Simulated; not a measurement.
The calculation used an electronic-structure code, DFT PBE, scalar-relativistic, plane waves, PAW. All cells share a 420 eV cutoff and Γ-centred k meshes spaced at most about 0.3 Å⁻¹ (about 0.25 or finer for metals, 2π included). No spin polarisation.

Each guess is relaxed in cell and atoms at zero pressure, on a coarse mesh first where it starts far from rest and then on a converged one. The steps can't lower the symmetry of the start, but it can rise. Energies are static (0 K, no zero-point motion).

Two unrelaxed guesses for Sn₃C₂:

Guess 1.

```
Sn C
1.0
     4.75885    0.00000    0.00000
    -2.37942    4.12128    0.00000
     0.00000    0.00000    7.46752
Sn C
3 2
Direct
  0.33333 0.66667 0.14544
  0.00000 0.00000 0.50000
  0.66667 0.33333 0.85456
  0.66667 0.33333 0.25187
  0.33333 0.66667 0.74813
```

Guess 2.

```
Sn C
1.0
     5.39601    0.00000    0.00000
    -2.69800    4.67308    0.00000
     0.00000    0.00000    4.25409
Sn C
3 2
Direct
  0.50000 0.00000 0.00000
  0.00000 0.50000 0.00000
  0.50000 0.50000 0.00000
  0.00000 0.00000 0.25073
  0.00000 0.00000 0.74927
```

Problem. Do they relax into the same structure? If not, which is lower?

Solution. No. Guess 2 ends lower, by 257 meV/atom. Guess 1: P-3m1 at 29.3 Å³/atom → P-3m1 at 17.0 Å³/atom; Guess 2: P6/mmm at 21.5 Å³/atom → P6/mmm at 21.0 Å³/atom. Counting C atoms around Sn (those within 1.25 times the shortest such distance or 1.15 times the sum of covalent radii, 1.27 where that leaves under three; a plus sign parts nearer from farther groups; the shortest distance is added where it exceeds 1.18 times the sum of covalent radii; a slash parts the counts of unlike sites), the end of guess 1 has Sn 3/6 and the end of guess 2 has Sn 4+4 from 3.4 Å. The end of guess 2 holds C–C chains (shortest 1.35 Å); in the end of guess 1 the shortest C–C distance is 3.46 Å. End of guess 1. Conventional cell: a = 3.459 Å, c = 8.227 Å. Around Sn on a site of symmetry -3m lie 6 C at 2.46 Å; around Sn on a site of symmetry 3m lie 3 C at 2.38 Å; C has 6 Sn at 2.38–2.46 Å. End of guess 2. Conventional cell: a = 6.678 Å, c = 2.715 Å. Around Sn lie 2 Sn at 2.72 Å; around C lie 2 C at 1.35–1.37 Å.

Ends held by symmetry can be saddle points. Neither end is the lowest form computed: that has space group P-3m1 (No. 164) and lies 0.65 eV/atom below the better end. Even the lowest of the cells shown lies +0.77 eV/atom against the elements. Some structure types and database cells were kept out of the candidates from the start, so a known form may be missing.
